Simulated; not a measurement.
## PdPt₂S₆: computed properties

The calculation used an electronic-structure code, DFT PBE, scalar-relativistic, plane waves, PAW.

Plane waves to 420 eV, a k mesh through Γ of 6×6×4 on the computed 9-atom cell and Gaussian smearing (0.02 eV); no spin polarisation.

The structure is relaxed at this level of theory with its symmetry kept, and needn't be the ground state of this composition.

```
Pd Pt S
1.0
     6.18462    0.00000    0.00000
    -3.09231    5.35604    0.00000
     0.00000    0.00000    6.31691
Pd Pt S
1 2 6
Direct
  0.00000 0.00000 0.00000
  0.66667 0.33333 0.00000
  0.33333 0.66667 0.00000
  0.00000 0.33376 0.19490
  0.66624 0.66624 0.19490
  0.33376 0.00000 0.19490
  0.33376 0.33376 0.80510
  0.00000 0.66624 0.80510
  0.66624 0.00000 0.80510
```

```json
{
  "Space group": "P-31m (No. 162)",
  "Volume per atom": "23.25 Å³",
  "Formation energy from the elements' standard states (uncorrected)": "-0.310 eV/atom",
  "Kohn–Sham band gap": "1.17 eV",
  "Orbital (Löwdin) character of the top 1 eV of the valence band": "S 3p 75 %, Pt 5d 18 %",
  "Orbital (Löwdin) character of the lowest 1 eV of the conduction band": "S 3p 63 %, Pt 5d 17 %, Pd 4d 13 %",
  "Bader charge by site (e)": "Pd (1 in the cell) 0.52, Pt (2 in the cell) 0.48, S (6 in the cell) -0.25"
}
```

Spin-orbit coupling is left out, which matters for the bands of heavy elements. The cell holds layers, chains or molecules and no dispersion correction was added, so their binding is poorly described.

The cell was found from a structure generator's guess, not taken from experiment. Kohn–Sham gaps at this level usually fall short of measured ones. Löwdin shares on free-atom orbitals overweight diffuse shells in the empty bands.

Wall time of the runs with 9 atoms in the input, where recorded: PBE cell relaxation, 37 s; PBE single point, 4 min. They ran on one thread of Intel Xeon Platinum 8259CL (Skylake/Cascade Lake). Launch command: `dft run input.yaml --threads 1 --pin off --max-ram 2560MiB --backend cpu --events-out ev --progress --plain --runs-dir out`. The times give a sense of scale, and aren't a controlled comparison. The hosts were shared, and the program was a development build.
